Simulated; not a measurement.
**ZnSnN2: the cell at several levels of theory**

How does the equilibrium cell of ZnSnN2, ordered on the zincblende lattice (Pmn2_1) with 8 atoms a cell depend on the functional? It is relaxed with PBE and r2SCAN. This is a trial cell built on a prototype, not taken from a measured structure, and it needn't be the compound's ground state.

The runs shown are made with an electronic-structure code. PAW datasets, plane waves, zero pressure. Computed, not measured; no magnetism was allowed, and the structure may never have been made.

### 1 Starting point

This is the cell as the run starts from it, not yet at rest; its lengths are not the crystal's.

The symmetry is Pmn2_1 (No. 31, orthorhombic); a = 3.109 Å, b = 6.218 Å, c = 4.397 Å in the conventional setting, 10.62 Å³ an atom. Zn has 4 N at 1.90 Å; N has 3 Zn at 1.90 Å and 1 Sn at 1.90 Å; Sn has 4 N at 1.90 Å; N has 3 Sn at 1.90 Å and 1 Zn at 1.90 Å.

The structure in full:

```cif
data_structure
_symmetry_space_group_name_H-M 'P 1'
_symmetry_Int_Tables_number 1
_cell_length_a 3.1090
_cell_length_b 6.2179
_cell_length_c 4.3968
_cell_angle_alpha 90.000
_cell_angle_beta 90.000
_cell_angle_gamma 90.000
_cell_volume 85.00
loop_
_atom_site_label
_atom_site_type_symbol
_atom_site_fract_x
_atom_site_fract_y
_atom_site_fract_z
_atom_site_occupancy
Zn1 Zn 0.00000 0.62500 0.00000 1
N1 N 0.50000 0.62500 0.75000 1
Zn2 Zn 0.50000 0.37500 0.50000 1
N2 N 0.00000 0.37500 0.25000 1
Sn1 Sn 0.00000 0.12500 0.00000 1
N3 N 0.50000 0.12500 0.75000 1
Sn2 Sn 0.50000 0.87500 0.50000 1
N4 N 0.00000 0.87500 0.25000 1
```

### 2 PBE: cell and atoms

File input.yaml:

```yaml
crystal:
  lattice:
    - [3.1089740312, 0.0, 0.0]
    - [0.0, 6.2179480624, 0.0]
    - [0.0, 0.0, 4.39675324]
  atoms:
    - { symbol: Zn, position: [0.0, 0.625, 0.0] }
    - { symbol: "N", position: [0.5, 0.625, 0.75] }
    - { symbol: Zn, position: [0.5, 0.375, 0.5] }
    - { symbol: "N", position: [0.0, 0.375, 0.25] }
    - { symbol: Sn, position: [0.0, 0.125, 0.0] }
    - { symbol: "N", position: [0.5, 0.125, 0.75] }
    - { symbol: Sn, position: [0.5, 0.875, 0.5] }
    - { symbol: "N", position: [0.0, 0.875, 0.25] }
kpoints:
  mp_grid: { grid: [8, 4, 6] }
hamiltonian:
  xc: pbe
scf:
  occupations: { method: fermi_dirac, width: 0.02 }
relax:
  f_tol: 0.005
  cell: {}
output:
  write_density: true
  write_potential: true
  elf: true
  volumetric_format: npy
```

Launch:

```console
$ dft run input.yaml --threads 2 --pin off --max-ram 20275MiB --backend cpu --events-out ev --progress --plain --runs-dir out
```

Further steps of the session: r2SCAN: cell and atoms.

Before running it: what results should come out? Wanted: for each run, a; b; c; volume; space group; SCF geometries.

The runs gave:

```
 level  a (Å)  b (Å)  c (Å)  volume (Å³/atom)  space group  SCF geometries
   PBE  3.428  6.861  4.780            14.053       Pmn2_1              13
r2SCAN  3.395  6.785  4.720            13.592       Pmn2_1               5
```

In words: The first relaxation changed the volume by +32.3 % from the start. r2SCAN gives the smallest cell and PBE the largest; they differ by 3.4 % in volume, a mean of 1.1 % in length. The meshes differ: PBE 8×4×6, r2SCAN 6×4×6.

Wall-clock times with 8 atoms in the input: r2SCAN relaxation, 77 s; PBE relaxation, 1.9 min. They ran on 2 threads of AMD EPYC 7R13 (Zen 3). The times give a sense of scale, and aren't a controlled comparison. The hosts were shared, so the times are rough. The program was a development build.
